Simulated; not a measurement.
# LuSb (rocksalt): equation of state

An exercise on one series of results from a longer session: the logs are not shown, and one member is left open.

Computed with an electronic-structure code (DFT PBE, scalar-relativistic, plane waves, PAW, unless a step's input says otherwise).

2 further runs of the same task are left out: 2 set aside as unsound or not needed.

### The system as given

It takes space group Fm-3m (No. 225, cubic). Conventional cell: a = 6.090 Å, b = 6.090 Å, c = 6.090 Å, α = 90.00°, β = 90.00°, γ = 90.00°. Lu (site symmetry m-3m) has 6 Sb at 3.04 Å as nearest neighbours. Sb (site symmetry m-3m) has 6 Lu at 3.04 Å as nearest neighbours.

As a file:

```
Lu Sb
1.0
     0.00000    3.04499    3.04499
     3.04499    0.00000    3.04499
     3.04499    3.04499    0.00000
Lu Sb
1 1
Direct
  0.50000 0.50000 0.50000
  0.00000 0.00000 0.00000
```

An earlier run at PBE left this cell at 28.233 Å³/atom and 0.00 GPa (10×10×10 mesh).

Volume factors to run: 0.980, 1.020, 0.960, 1.040, 1.070, 1.100, 0.945.

The first run:

input.yaml reads:

```yaml
crystal:
  lattice:
    - [0.0, 3.0245581439, 3.0245581439]
    - [3.0245581439, 0.0, 3.0245581439]
    - [3.0245581439, 3.0245581439, 0.0]
  atoms:
    - { symbol: Lu, position: [0.5, 0.5, 0.5] }
    - { symbol: Sb, position: [0.0, 0.0, 0.0] }
basis:
  ecutwfc: 420
  ecutrho_ratio: 4
kpoints:
  mp_grid: { grid: [10, 10, 10] }
hamiltonian:
  xc: pbe
scf:
  occupations: { method: gaussian, width: 0.05 }
output:
  forces: true
  stress: true
  eigenvalues: true
```

Started as:

```bash
$ dft run input.yaml --threads 2 --pin off --max-ram 2662MiB --backend cpu --events-out ev --progress --plain --runs-dir out
```

Among the steps run: Volume × 0.980; At 1.020 of the relaxed volume; At 0.960 of the relaxed volume; At 1.040 of the relaxed volume; At 1.070 of the relaxed volume; Volume × 1.100; Volume × 0.945.

One of the session's tables, all rows but one given; the rest of the session is left out.

It belongs to the step «Energy and pressure against volume». 

```
volume (Å³/atom)  energy (meV/atom)  pressure (GPa)
          26.680              18.00            3.93
          27.104               9.21            2.74
          27.669               2.17            1.29
          28.233               0.00            0.00
          28.798               2.14           -1.15
          29.363                  ?               ?
          30.209              23.29           -3.55
          31.056              45.20           -4.76
```

Estimate the missing values for volume (Å³/atom) = 29.363.

Worked estimate for «energy (meV/atom)». A straight line through the neighbours (28.798, 2.14) and (30.209, 23.29) gives 2.14 + (23.29 − 2.14) × (29.363 − 28.798) / (30.209 − 28.798) = 10.61; a parabola fitted to 4 rows on both sides gives 8.24.

As computed: energy (meV/atom): 8.09; pressure (GPa): -2.19. In «energy (meV/atom)» the line misses by +2.52 and the parabola by +0.15.

Run times: 8 of the runs behind this (PBE single point; inputs of 2 atoms) took 3.5 to 22 s of wall time each (median 4.3 s), on 2 threads of Arm Neoverse N1. The hosts were shared, so the times are rough. The program was a development build.
